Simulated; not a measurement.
**Will it converge? BeBr$_{2}$**

BeBr$_{2}$ is taken as a generated cell with substituted elements and displaced atoms (not relaxed), 9 atoms in the cell.

```xyz
9
Lattice="6.4615 -0.0085 0.0540 -3.2381 5.7304 -0.0333 0.0597 -0.0081 7.0506" Properties=species:S:1:pos:R:3 pbc="T T T"
Be   -0.2461    5.5804    2.2912
Be   -1.4728    2.7412    4.7435
Be    1.7334    2.9480    0.1146
Br    1.7087    1.5672    1.4601
Br    4.3089    0.9478    3.9608
Br    3.4954    3.4058    6.3077
Br    0.4246    2.4841    5.6393
Br   -1.4538    4.1915    3.1973
Br    1.0747    4.8705    0.8767
```

Atoms are numbered from 1 in the order listed.

All numbers below come from DFT, PBE, PAW, plane waves, scalar-relativistic (development build ahead of 0.2.0).

```
Plane-wave cutoff : 420 eV
k-point mesh      : 4×4×3 (Γ-centred)
Occupations       : Fermi–Dirac smearing, 0.02 eV
Valence electrons : 48
Spin              : off
```

The starting density is a sum of atomic densities corrected by a trained network, so it is already close to self-consistency.

Gaps of semilocal functionals run low against measured ones.

Default run: converged in 6 iterations, with a gap of 4.89 eV on the k-mesh. The search for lower states is off, and runs that name a mixer don't switch to direct minimisation.

(1) Outcome with Broyden, β 0.5, history 16, no preconditioner (limit 50 iterations)?

(2) What happens with Broyden, β 0.9, history 8, no preconditioner (limit 50 iterations)?

(3) Change to Fermi–Dirac width 0.0005 eV, no switch to direct minimisation (limit 50 iterations). Does it converge, and to what?

(4) Rank these settings by the iterations they needed, fewest first.
A. Broyden, β 0.9, history 8, no preconditioner
B. linear mixing, β 0.3, no preconditioner
C. default SCF settings

## Answers

(1) Converged in 7 iterations: the same free energy.

(2) Converged in 7 iterations: the same free energy.

(3) Converged in 6 iterations: free energy unchanged, zero-width estimate unchanged.

(4) C (6), A (7), B (15).

Time and hardware: 5 timed runs behind this (inputs of 9 atoms) took 4.5 to 7.6 s of wall time each (median 5.8 s), on 2 threads of Intel Xeon 6975P-C (Granite Rapids). Launch command: `dft run input.yaml --threads 2 --pin off --max-ram 5120MiB --backend cpu --events-out ev --progress --plain --runs-dir out`. The hosts were shared with other jobs.
